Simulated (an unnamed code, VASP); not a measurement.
# Si16C15 (V_C) in two plane-wave programs

Aim: how closely do two programs agree when they are given the same cell, functional and k mesh? Of the first pair: The structure shown is the start of the unnamed-code relaxation below; VASP solves that cell, so the two are compared at the walk's first step.

Main program and level: unnamed code; plane waves, with VASP 6.6.1 beside it; r2SCAN.

### 1. The structure

The cell holds 31 atoms: 16 Si and 15 C. Cell: a = 7.546 Å, b = 7.546 Å, c = 7.546 Å, α = 109.5°, β = 109.5°, γ = 109.5°. It derives from SiC (SiC (F-43m)). Nearest the centre at fractional (0.500, 0.250, 0.500): Si6 at 1.86 Å, Si15 at 1.88 Å, Si9 at 1.90 Å, Si10 at 1.92 Å, C19 at 3.05 Å, C21 at 3.06 Å, C23 at 3.06 Å, C17 at 3.09 Å. The cell carries charge +2.

### 2. The unnamed code: relaxation, r2SCAN

The unnamed code runs on its PAW soft_1 files.

The two programs are compared at the cell with which this relaxation starts, whose forces are those of its first step.

File input.yaml:

```yaml
crystal:
  lattice:
    - [-4.35659249, 4.35659249, -4.35659249]
    - [4.35659249, 4.35659249, 4.35659249]
    - [4.35659249, -4.35659249, -4.35659249]
  atoms:
    - { symbol: Si, position: [0.0, 0.0, 0.0] }
    - { symbol: Si, position: [0.0, 0.25, 0.75] }
    - { symbol: Si, position: [0.0, 0.5, 0.5] }
    - { symbol: Si, position: [0.0, 0.75, 0.25] }
    - { symbol: Si, position: [0.25, 0.0, 0.75] }
    - { symbol: Si, position: [0.25, 0.25, 0.5] }
    - { symbol: Si, position: [0.25, 0.5, 0.25] }
    - { symbol: Si, position: [0.25, 0.75, 0.0] }
    - { symbol: Si, position: [0.5, 0.0, 0.5] }
    - { symbol: Si, position: [0.5, 0.25, 0.25] }
    - { symbol: Si, position: [0.5, 0.5, 0.0] }
    - { symbol: Si, position: [0.5, 0.75, 0.75] }
    - { symbol: Si, position: [0.75, 0.0, 0.25] }
    - { symbol: Si, position: [0.75, 0.25, 0.0] }
    - { symbol: Si, position: [0.75, 0.5, 0.75] }
    - { symbol: Si, position: [0.75, 0.75, 0.5] }
    - { symbol: C, position: [0.0, 0.0, 0.25] }
    - { symbol: C, position: [0.0, 0.25, 0.0] }
    - { symbol: C, position: [0.0, 0.5, 0.75] }
    - { symbol: C, position: [0.0, 0.75, 0.5] }
    - { symbol: C, position: [0.25, 0.0, 0.0] }
    - { symbol: C, position: [0.25, 0.25, 0.75] }
    - { symbol: C, position: [0.25, 0.5, 0.5] }
    - { symbol: C, position: [0.25, 0.75, 0.25] }
    - { symbol: C, position: [0.5, 0.0, 0.75] }
    - { symbol: C, position: [0.5, 0.5, 0.25] }
    - { symbol: C, position: [0.5, 0.75, 0.0] }
    - { symbol: C, position: [0.75, 0.0, 0.5] }
    - { symbol: C, position: [0.75, 0.25, 0.25] }
    - { symbol: C, position: [0.75, 0.5, 0.0] }
    - { symbol: C, position: [0.75, 0.75, 0.75] }
  host:
    repeats: [1, 1, 1]
    atoms:
      - { symbol: Si, position: [0.0, 0.0, 0.0] }
      - { symbol: Si, position: [0.0, 0.25, 0.75] }
      # ... 30 more atoms of the perfect host
total_charge: 2
basis:
  ecutwfc: 500
  xc_grid: 2
hamiltonian:
  xc: r2scan
  pseudopotentials: { kind: paw, paw: { folder: soft_1 } }
kpoints:
  mp_grid: { grid: [1, 1, 1], shift: [0.25, 0.25, 0.25] }
scf:
  occupations: { method: fixed }
  max_iter: 80
output:
  forces: true
  charged_corrections:
    epsilon: 7.06
    static_epsilon: 10.43
    defect_position: [0.5, 0.25, 0.5]
relax:
  f_tol: 0.02
  max_steps: 80
  random_displacement: { amplitude: 0.05, seed: 1158 }
checkpoint:
  write: "../qp2.relax.run"
  compress: false
  write_wavefunctions: true
  write_every: 100000
```

The run is started by

```
dft run input.yaml --threads 4 --pin off --max-ram 7536MiB --backend cpu --events-out ev --progress --plain --runs-dir out
```

Numbers of over 12 decimals in the logs are rounded to 6 here.

Output:

```text
Engine: dft, aarch64-unknown-linux-gnu
Pseudopotentials: kind: paw
Pseudopotential: Si, paw, valence charge 4, recommended cutoff 500 eV (meta_gga), soft_1/Si.paw
Pseudopotential: C, paw, valence charge 4, recommended cutoff 500 eV (meta_gga), soft_1/C.paw
Functional definition: r2SCAN
  parameter k0 = 0.174
  parameter k1 = 0.065
  parameter a1 = 4.9479
  exchange = r2scan_x(k0 = k0, k1 = k1, a1 = a1)
  correlation = r2scan_c
Crystal: 31 atoms, lattice volume = 330.751 Å³
Basis set: ecut = 500 eV, 8391 PW (Γ), exchange–correlation on 120×120×120 points (8 copies of the dense FFT grid, shifted against one another)
Bands: 92, of which v1, the nominal top of the filled ones, is band 61 counted from 1 (60 counted from 0)
Symmetry: 1 space group operations
k-points: 1
Non-local potential: Si, projectors of the file, l = 0: 2, l = 1: 2, l = 2: 1
Non-local potential: C, projectors of the file, l = 0: 2, l = 1: 2, l = 2: 1
PAW form: soft (Blöchl's): semilocal exchange-correlation on the pseudo side does not see the compensation charge
PAW frozen core: Si, regenerated for the run's functional (the file was generated under x = pbe(κ = 0.804, μ = 0.219515), c = pbe(β = 0.066725))
PAW frozen core: C, regenerated for the run's functional (the file was generated under x = pbe(κ = 0.804, μ = 0.219515), c = pbe(β = 0.066725))
PAW one-centre angular grid: Si, 302 points (default); XC on 160 Gauss nodes
PAW one-centre angular grid: C, 302 points (default); XC on 219 of its mesh's 2255 points in the sphere
Initial density: superposition of atomic densities (chi_scale 0.1, normalization cell, long waves kept (reshape's long-wave potential 0.07 eV rms))
Initial wavefunctions: pseudopotential atomic-orbital guess
Functional: x = r2scan, c = r2scan; τ floored in thin density (d = 2e-4 eV/Å³)
SCF iter   1: F=—  HF=-14045.856711 eV  |F-HF|=—  |Δ(HF+E_count)|=         —  Δρ=1.40e-1  dr2=8.76e1  dr2_τ=8.31e0  ethr=3.10e-3  ⟨swp⟩=4.0  Hψ=330  notcnv=0  defer=28
preconditioner: auto → Resta (q_TF=auto, 2.310 Å⁻¹)  ε∞=3.9  [insulator: Δε(μ)=3.790 eV  Ē_g=13.321 eV  n_scr=78 (ndim 8)  ℏωp=22.6 eV  f_vac=0.000  ε∞_Penn≈3.9]
SCF iter   2: F=—  HF=-14023.456225 eV  |F-HF|=—  |Δ(HF+E_count)|=    2.24e1  Δρ=4.89e-2  dr2=7.70e0  dr2_τ=1.03e0  ethr=3.10e-3  ⟨swp⟩=5.0  Hψ=225  notcnv=0  defer=28
SCF iter   3: F=—  HF=-14023.842084 eV  |F-HF|=—  |Δ(HF+E_count)|=   3.86e-1  Δρ=1.95e-2  dr2=8.30e-1  dr2_τ=2.57e-2  ethr=3.10e-3  ⟨swp⟩=3.0  Hψ=151  notcnv=0  defer=28
SCF iter   4: F=—  HF=-14024.015817 eV  |F-HF|=—  |Δ(HF+E_count)|=   1.74e-1  Δρ=2.01e-3  dr2=1.61e-2  dr2_τ=1.28e-3  ethr=6.80e-4  ⟨swp⟩=3.0  Hψ=132  notcnv=0  defer=29
SCF iter   5: F=—  HF=-14024.015853 eV  |F-HF|=—  |Δ(HF+E_count)|=   3.56e-5  Δρ=5.73e-4  dr2=8.51e-4  dr2_τ=6.66e-5  ethr=1.32e-5  ⟨swp⟩=3.0  Hψ=120  notcnv=0  defer=29
SCF iter   6: F=—  HF=-14024.016211 eV  |F-HF|=—  |Δ(HF+E_count)|=   3.58e-4  Δρ=1.52e-4  dr2=8.45e-5  dr2_τ=7.72e-6  ethr=6.97e-7  ⟨swp⟩=2.0  Hψ=139  notcnv=0  defer=29
SCF iter   7: F=—  HF=-14024.016220 eV  |F-HF|=—  |Δ(HF+E_count)|=   8.44e-6  Δρ=5.73e-5  dr2=1.15e-5  dr2_τ=1.20e-6  ethr=8.20e-9  ⟨swp⟩=5.0  Hψ=336  notcnv=0
SCF iter   8: F=-14024.016220 eV  HF=-14024.016220 eV  |F-HF|=7.57e-9  |Δ(HF+E_count)|=   3.15e-7  Δρ=9.24e-6  dr2=2.92e-7  dr2_τ=1.62e-8  ethr=8.20e-9  ⟨swp⟩=5.0  Hψ=269  notcnv=0
SCF 1 converged in 8 iterations: F = -14024.016220 eV  dr2 = 2.92e-7
  greatest PAW one-centre occupation: 0.663 electrons in one spin orbital (limit 2), on the C atom at site 21 (counted from 0), in its partial waves of l = 0
relax step   1: F+E_penalty+E_count = -14024.01621989 eV  Δ(F+E_penalty+E_count) = +0.000e0 eV  max|allowed force component| = 2.077e0 eV/Å  Δτ_max = 0.0000 Å  (8 SCF iters, dr2 threshold 1.00e-5 eV, accepted)
Initial density: handed on by an earlier stage of this run
Initial wavefunctions: those handed on with the density
iter 1 solved again at ethr=3.22e-4 eV; its pass at ethr=3.10e-3 eV (dr2=3.92e-1 eV) is discarded
SCF iter   1: F=—  HF=-14025.249483 eV  |F-HF|=—  |Δ(HF+E_count)|=         —  Δρ=9.66e-3  dr2=3.92e-1  dr2_τ=2.43e-1  ethr=3.22e-4  ⟨swp⟩=1.0  Hψ=347  notcnv=0  defer=27
preconditioner: auto → Resta (q_TF=auto, 2.310 Å⁻¹)  ε∞=4.3  [insulator: Δε(μ)=3.128 eV  Ē_g=12.439 eV  n_scr=78 (ndim 8)  ℏωp=22.6 eV  f_vac=0.000  ε∞_Penn≈4.3]
SCF iter   2: F=—  HF=-14025.260170 eV  |F-HF|=—  |Δ(HF+E_count)|=   1.07e-2  Δρ=4.90e-3  dr2=8.85e-2  dr2_τ=1.23e-3  ethr=3.21e-4  ⟨swp⟩=3.0  Hψ=106  notcnv=0  defer=29
SCF iter   3: F=—  HF=-14025.251232 eV  |F-HF|=—  |Δ(HF+E_count)|=   8.94e-3  Δρ=1.05e-3  dr2=2.84e-3  dr2_τ=3.77e-4  ethr=7.26e-5  ⟨swp⟩=2.0  Hψ=136  notcnv=0  defer=29
SCF iter   4: F=—  HF=-14025.252071 eV  |F-HF|=—  |Δ(HF+E_count)|=   8.39e-4  Δρ=2.85e-4  dr2=2.16e-4  dr2_τ=1.78e-5  ethr=2.33e-6  ⟨swp⟩=2.0  Hψ=128  notcnv=0  defer=29
[...]
SCF iter   4: F=—  HF=-14025.585559 eV  |F-HF|=—  |Δ(HF+E_count)|=   6.01e-5  Δρ=9.11e-6  dr2=1.77e-7  dr2_τ=1.19e-8  ethr=8.20e-11  ⟨swp⟩=6.0  Hψ=339  notcnv=0
SCF iter   5: F=-14025.585559 eV  HF=-14025.585559 eV  |F-HF|=7.16e-9  |Δ(HF+E_count)|=   1.13e-7  Δρ=1.92e-6  dr2=1.58e-8  dr2_τ=1.27e-9  ethr=8.20e-11  ⟨swp⟩=5.0  Hψ=308  notcnv=0
SCF 5 converged in 5 iterations: F = -14025.585559 eV  dr2 = 1.58e-8
[...]
SCF 6 converged in 2 iterations: F = -14025.585559 eV  dr2 = 2.52e-9
NSCF: frozen V_eff on 1 k-points
the band table was solved once a step of the walk had ended and its energy, with any forces and stress, was formed, with the checks that follow a solve (391 applications of the Hamiltonian). They found nothing against the state; the energy, forces and stress were not computed again (output.eigenvalues in the input reference)
SCF converged after 2 iterations
Free energy (F): -14025.585559 eV
Harris-Foulkes:  -14025.585559 eV  (|F-HF|=2.82e-10)
Internal energy: -14025.585559 eV  (E = F + TS)
E sigma→0 (E₀):  -14025.585559 eV
Fermi energy:    8.464595 eV
--- Per-component energies (eV) ---
  E_band       = 357.633512
  E_kinetic    = 2013.846324
  E_local      = -1617.767690  (includes V_loc(G=0)·N_el)
  E_nonlocal   = 673.789440
  E_hartree    = 565.360343
  E_xc         = -1550.700044
  E_vxc        = -1784.832900  (∫ρ·V_xc dr)
  E_paw        = -9815.474073  (= ΣΔE_a)
  E_vpaw       = -140.690897  (= ΣTr[D̂ρ^β])
  E_aug_tail   = 0.000235  (compensation charges beyond the density's cutoff)
  E_vtau       = 82.568281  (kinetic-family band-sum trace: ∫τ·v_τ [+ j·A + Jᵃ·Aᵃ] dr)
  E_ewald      = -4293.045557
  E_core_change = -1.594538  (= ΣΔE_core)
  E_smearing   = -0.000000  (= −TS)
  E_closure    = 0.000000  (closes the sum)
  E_deformation_potential = 35.416704  (in the stress; not in F)
  Σ components = -14025.585559   (vs F -14025.585559, Δ=0.00e0)
--- Forces (eV/Å), atoms counted from 1 ---
  atom   1  Si     0.00017008     0.00033059    -0.00117488
  atom   2  Si     0.00010533    -0.00031918     0.00069557
  atom   3  Si    -0.00071682    -0.00051644    -0.00020063
  atom   4  Si     0.00051809     0.00066511    -0.00048680
  atom   5  Si     0.00159107    -0.00079206    -0.00178897
  atom   6  Si    -0.00115989    -0.00115745     0.00354161
  atom   7  Si     0.00063996     0.00118071    -0.00032534
  atom   8  Si     0.00041679     0.00057880     0.00016135
  atom   9  Si    -0.00042730    -0.00001261     0.00132543
  atom  10  Si    -0.00011189     0.00012602    -0.00162375
  atom  11  Si     0.00187726    -0.00046344    -0.00064299
  atom  12  Si     0.00103113     0.00035657     0.00062195
  atom  13  Si     0.00016942    -0.00039901     0.00078188
  atom  14  Si     0.00075095    -0.00064856    -0.00116055
  atom  15  Si    -0.00030042     0.00208515    -0.00219785
  atom  16  Si    -0.00021548    -0.00123564     0.00077688
  atom  17  C      0.00028150    -0.00026482    -0.00029232
  atom  18  C     -0.00047723    -0.00062059     0.00083526
  atom  19  C      0.00034417    -0.00040081    -0.00042832
  atom  20  C     -0.00013760     0.00063943     0.00067647
  atom  21  C     -0.00026967    -0.00030213     0.00087542
  atom  22  C     -0.00142818     0.00105549    -0.00059034
  atom  23  C      0.00009985    -0.00009451    -0.00027332
  atom  24  C      0.00003090    -0.00013009    -0.00058511
  atom  25  C      0.00001199     0.00039946    -0.00020075
  atom  26  C      0.00021257     0.00000756     0.00050756
  atom  27  C     -0.00126128    -0.00010091    -0.00022871
  atom  28  C      0.00088282     0.00038485     0.00010836
  atom  29  C     -0.00110026     0.00053033     0.00024058
  atom  30  C     -0.00101799    -0.00063685     0.00100480
  atom  31  C     -0.00045026    -0.00071490     0.00028328
  max |Σ_I F_I| component: 4.70e-4 eV/Å
--- Charged-cell corrections in eV (Makov–Payne, q = +2.000 e, ε = 10.430) ---
  F (periodic)     = -14025.585559  (uncorrected; the corrections below are reported, never added to it)
  E_corr1          = +1.153269  (monopole, q²α_M/2εL)
  F Makov-Payne    = -14024.432290  (F + E_corr1; no measured alignment; for a localised charge, not one spread in a band: unchecked)
  no potential alignment in this run, which stands beside a crystal: run the host's input off dft write-host-input, and read the two finished runs by dft place-levels (neither reads a slab, a wire or a sheet, whose cell leaves a vacuum)
--- Band table (eV) ---
  k-point 0: bands = [... 57 lower, 8.4297, 8.4644, 8.4645, 8.4646, 11.8010, 11.8013, 11.8016, 13.3935, ... 27 higher]
--- Relaxed structure (5 steps of the walk, 5 accepted, 0 SCFs on fresh bases) ---
  F+E_penalty+E_count = -14025.58555869 eV   max|allowed force component| = 3.530e-3 eV/Å
  atoms:
    - { symbol: Si, position: [0.00119028, 0.00150741, 0.00106112] }
    - { symbol: Si, position: [-0.000852351, 0.250104, 0.750431] }
    - { symbol: Si, position: [-0.000851884, 0.500488, 0.500044] }
    - { symbol: Si, position: [0.00119062, 0.751121, 0.251443] }
    - { symbol: Si, position: [0.249775, -0.00029386, 0.748608] }
    - { symbol: Si, position: [0.234051, 0.250119, 0.500076] }
    - { symbol: Si, position: [0.249779, 0.498679, 0.249654] }
    - { symbol: Si, position: [0.251569, 0.751113, 0.00105732] }
    - { symbol: Si, position: [0.500178, -0.016101, 0.500046] }
    - { symbol: Si, position: [0.500159, 0.250098, 0.233824] }
    - { symbol: Si, position: [0.500172, 0.500488, -0.00098798] }
    - { symbol: Si, position: [0.500172, 0.749071, 0.750430] }
    - { symbol: Si, position: [0.748778, -0.000278435, 0.249662] }
    - { symbol: Si, position: [0.750555, 0.250101, -0.000990766] }
    - { symbol: Si, position: [0.766287, 0.516238, 0.766176] }
    - { symbol: Si, position: [0.750571, 0.749079, 0.500047] }
    - { symbol: C, position: [0.00102779, -0.000552818, 0.249387] }
    - { symbol: C, position: [0.000173123, 0.250103, 4.520429442901597e-5] }
    - { symbol: C, position: [-0.00068417, 0.498592, 0.748530] }
    - { symbol: C, position: [0.000171465, 0.750094, 0.500038] }
    - { symbol: C, position: [0.249500, -0.00057233, 0.000866087] }
    - { symbol: C, position: [0.251666, 0.250104, 0.750721] }
    - { symbol: C, position: [0.251675, 0.500766, 0.500046] }
    - { symbol: C, position: [0.249501, 0.750930, 0.249371] }
    - { symbol: C, position: [0.500167, 0.00159642, 0.750706] }
    - { symbol: C, position: [0.500174, 0.500771, 0.251544] }
    - { symbol: C, position: [0.500173, 0.750108, 4.862591802994032e-5] }
    - { symbol: C, position: [0.750845, 0.00159465, 0.500041] }
    - { symbol: C, position: [0.750835, 0.250104, 0.251546] }
    - { symbol: C, position: [0.748671, 0.498605, -0.000788552] }
    - { symbol: C, position: [0.748671, 0.749271, 0.748542] }
```

Wall time 13 s (4 threads of Arm Neoverse V2, shared host); peak memory 0.64 GiB.

The column dr2 measures how far the density is from self-consistency, as an energy; F and HF (Harris–Foulkes) agree once it is small.

### 3. VASP: single point, r2SCAN, start cell, pair 1

The same cell, functional and mesh now go to VASP, with its own data sets.

Lines of VASP's logs that name or quote its potential files are left out.

File INCAR:

```
SYSTEM = Si16C15
PREC = Accurate
ENCUT = 580
EDIFF = 1E-06
NELM = 120
ISMEAR = 0
SIGMA = 0.01
LREAL = Auto
ALGO = Normal
METAGGA = R2SCAN
LASPH = .TRUE.
NELECT = 122
NBANDS = 84
LORBIT = 11
LWAVE = .FALSE.
LCHARG = .FALSE.
ISIF = 2
ISYM = 0
GGA_COMPAT = .FALSE.
EFERMI = MIDGAP
LMIXTAU = .TRUE.
```

File POSCAR:

```
Si16C15
1.0
   -4.3565924855      4.3565924855     -4.3565924855
    4.3565924855      4.3565924855      4.3565924855
    4.3565924855     -4.3565924855     -4.3565924855
Si C
16 15
Direct
    0.0043527137      0.0019966293      0.9965265285
    0.0077971488      0.2538174052      0.7520359113
    0.9927982706      0.4991263257      0.4956596255
    0.9979158023      0.7422159660      0.2459313107
    0.2518122830      0.0062583315      0.7567217983
    0.2577196522      0.2557597489      0.5054770460
    0.2432868127      0.4980266131      0.2505916042
    0.2562211186      0.7534344814      0.0074624836
    0.5073835819      0.0011658194      0.5014750650
    0.4970913638      0.2534150265      0.2460226665
    0.4927765237      0.4932221701      0.9948750084
    0.4996570157      0.7429434841      0.7488340970
    0.7459396331      0.0037034678      0.2518028720
    0.7442696352      0.2517707368      0.0003863111
    0.7471113056      0.5042523503      0.7473727485
    0.7568452893      0.7548164101      0.5005795257
    0.9990032347      0.9961842885      0.2541805330
    0.0058195712      0.2485305898      0.0035190347
    0.9944376253      0.4940155654      0.7423881189
    0.0017548118      0.7492707915      0.5066313885
    0.2475955701      0.0043682075      0.0041859550
    0.2428146547      0.2434066311      0.7441891824
    0.2449034431      0.4922680988      0.4940790324
    0.2496575027      0.7462720029      0.2429350469
    0.4926502782      0.9976941842      0.7492771038
    0.5019212853      0.5074313256      0.2551735109
    0.5027580632      0.7455967045      0.9964325330
    0.7524684741      0.9952424974      0.4964205413
    0.7578663855      0.2528851399      0.2548788999
    0.7519965457      0.5078016839      0.0035893878
    0.7566649878      0.7561546119      0.7515877399
```

File KPOINTS:

```
Points of the shifted mesh
1
Reciprocal
 0.2500000000  0.2500000000  0.2500000000 1
```

Potentials, in the order of the species: Si and C (PBE family, release 64).

The run is started by

```
mpirun -np 4 vasp_std
```

Output:

```text
[banner, memory and clock lines left out]
running    4 mpi-ranks, on    1 nodes
[...]
|                                                                             |
|               ----> ADVICE to this user running VASP <----                  |
|                                                                             |
|     You enforced a specific xc type in the INCAR file but a different       |
|     [... a line on the potential file left out ...]
|     I HOPE YOU KNOW WHAT YOU ARE DOING!                                     |
|                                                                             |

 LDA part: xc-table for (None), standard interpolation
 POSCAR, INCAR and KPOINTS ok, starting setup
[...]
entering main loop
       N       E                     dE             d eps       ncg     rms          rms(c)
DAV:   1     0.319421309952E+03    0.31942E+03   -0.59834E+04   168   0.145E+03
DAV:   2    -0.311989937152E+03   -0.63141E+03   -0.59248E+03   204   0.249E+02
DAV:   3    -0.356719637426E+03   -0.44730E+02   -0.44208E+02   200   0.612E+01
DAV:   4    -0.357692824608E+03   -0.97319E+00   -0.97092E+00   200   0.997E+00
DAV:   5    -0.357718783783E+03   -0.25959E-01   -0.25949E-01   208   0.154E+00BRMIX: very serious problems
 the old and the new charge density differ
 old charge density:   124.00000 new  122.00000
    0.359E+01
DAV:   6    -0.318431097572E+03    0.39288E+02   -0.85659E+01   192   0.240E+01    0.203E+01
DAV:   7    -0.306515518506E+03    0.11916E+02   -0.65336E+00   200   0.838E+00    0.826E+00
DAV:   8    -0.309866981975E+03   -0.33515E+01   -0.80038E+00   184   0.891E+00    0.472E+00
DAV:   9    -0.309919038796E+03   -0.52057E-01   -0.19732E+00   184   0.561E+00    0.133E+00
[...]
DAV:  23    -0.311032607916E+03   -0.18383E-05   -0.19849E-06    96   0.480E-03    0.101E-02
DAV:  24    -0.311032610083E+03   -0.21676E-05   -0.85653E-07    96   0.364E-03    0.401E-03
DAV:  25    -0.311032610014E+03    0.69307E-07   -0.14960E-07    96   0.161E-03
   1 F= -.31103261E+03 E0= -.31103261E+03  d E =0.000000E+00
```

Parts of OUTCAR (step 3):

```text
  Total      -23.3389001    -25.2652408    -24.9975921      0.8917396      2.2887728      0.7268849
  in kB     -113.0551011   -122.3864163   -121.0899094      4.3196428     11.0869595      3.5210760
  external PRESSURE =    -118.8438089 kB  Pullay stress =       0.0000000 kB

 POSITION                                       TOTAL-FORCE (eV/Angst)
 -----------------------------------------------------------------------------------
      4.33120     -4.31380     -4.35172         1.566828     -1.801080     -0.804466
      4.34812     -2.13657     -2.20450         0.467029     -1.340770      1.200769
      0.00866      4.34032     -4.31011         0.203339      0.181866     -1.605868
     -0.04256      6.50962     -2.18540         1.694456      1.180324     -0.267688
      2.22695     -2.17242     -4.36651        -1.236745     -0.537691      0.268891
      2.19362      0.03486     -2.21070        -0.197055     -2.079823      1.770820
      2.20152      2.13788      0.01807        -0.692464      0.940178     -0.822980
      2.19867      4.36615      2.13365        -1.053421      0.196485      1.557020
     -0.02066      0.03082     -4.39011        -0.880146     -1.937955     -0.707847
      0.01022      2.19783     -2.13342        -0.809016      1.321372      0.370477
      4.33621     -0.03867     -4.33232         0.418412      0.543074     -0.666813
      4.32226      2.15114     -2.20246         0.054916      0.728082      0.814713
     -2.13662      2.16889     -4.33062        -1.494072      0.422233     -1.080139
     -2.14393      4.33766     -2.14730        -1.047356      0.631028     -0.346958
[...]
-----------------------------------------------------------------------------------
    total drift:                                0.005876      0.012115      0.002198

  FREE ENERGIE OF THE ION-ELECTRON SYSTEM (eV)
  ---------------------------------------------------
  free  energy   TOTEN  =      -311.0326100140 eV

  energy  without entropy=     -311.0326100140  energy(sigma->0) =     -311.03261001

[... 3 further parts left out ...]
[key lines of the parts left out:]
E-fermi :   8.5847
```

The cell is charged against a uniform background.

The run ends at a pressure of -11.88 GPa, with forces up to 2.7 eV/Å.

(Part 1 of 2 ends here.)

[Lines on the potential files, build, host, timing and source positions are cut from VASP's logs without a mark.]

[Logs are printed without paths, hosts, clocks, repeated set-up lines and the standing remarks that a program may print on its own settings, such as how far it seeks lower states.]

[Hosts, paths, dates, database ids (printed as entryN), source tags and the programs' standing remarks are cut or masked in the printed files.]

[VASP runs that did not converge can be left out without a line of their own.]
